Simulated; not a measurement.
Theory: DFT PBE, scalar-relativistic, plane waves, PAW. Settings: cutoff 420 eV, Γ-centred meshes spaced at most about 0.3 Å⁻¹, and about 0.25 Å⁻¹ or finer for metals (2π included), Gaussian smearing. Spin is collinear in cells that carry moments; the others ran without spin or lost their moments.

Each guess is relaxed in cell and atoms at zero pressure, on a coarse mesh first where it starts far from rest and then on a converged one. The steps can't lower the symmetry of the start, but it can rise. Energies are static (0 K, no zero-point motion).

Two unrelaxed guesses for CsReAs4:

A.

```
CELL_PARAMETERS angstrom
0.00000 4.62609 4.62609
4.62609 0.00000 4.62609
4.62609 4.62609 0.00000
ATOMIC_POSITIONS crystal
Cs 0.50000 0.50000 0.50000
Re 0.25000 0.25000 0.25000
As 0.89791 0.89791 0.89791
As 0.89791 0.89791 0.30628
As 0.89791 0.30628 0.89791
As 0.30628 0.89791 0.89791
```

B.

```
CELL_PARAMETERS angstrom
6.38587 0.00000 0.00000
-3.19294 5.53033 0.00000
0.00000 0.00000 4.89942
ATOMIC_POSITIONS crystal
Cs 0.66667 0.33333 0.00000
Re 0.00000 0.00000 0.00000
As 0.33333 0.66667 0.00000
As 0.65987 0.82994 0.50000
As 0.17006 0.82994 0.50000
As 0.17006 0.34013 0.50000
```

Problem. Which guess leads to the lower structure, and by how much?

Solution. B ends lower, by 0.80 eV/atom. A: F-43m at 33.0 Å³/atom → F-43m at 27.5 Å³/atom; B: P-6m2 at 28.8 Å³/atom → P-6m2 at 24.7 Å³/atom. Counting As atoms around Cs and Re (those within 1.25 times the shortest such distance or 1.15 times the sum of covalent radii; the shortest distance is added where it is long for a bond), the end of A has Cs 12, Re 12 from 3.6 Å and the end of B has Cs 15, Re 6. The end of A holds As–As units of three or more atoms (shortest 2.54 Å); in the end of B the shortest As–As distance is 2.77 Å, near bonding range too. End of A. Conventional cell: a = 8.705 Å. Around Cs lie 12 As at 3.68 Å and 4 Re at 3.77 Å; Re has 12 As at 3.57 Å and 4 Cs at 3.77 Å; As has 3 As at 2.54 Å, 3 Re at 3.57 Å, 3 As at 3.61 Å and 3 Cs at 3.68 Å. End of B. Conventional cell: a = 7.220 Å, c = 3.286 Å. Cs has 2 Cs at 3.29 Å, 15 As at 3.97–4.17 Å and 3 Re at 4.17 Å; Re has 6 As at 2.54 Å, 2 Re at 3.29 Å, 3 As at 4.17 Å and 3 Cs at 4.17 Å; As on a site of symmetry -6m2 has 6 As at 2.77 Å and 2 As at 3.29 Å; 1 more site not described.

Ends held by symmetry can be saddle points. Even the lowest of the cells shown lies +0.19 eV/atom against the elements. Spin–orbit coupling, which can matter for Re, is left out. Another magnetic order may lie lower. Some candidate types were left out of the draw beforehand, so a known form may be missing.
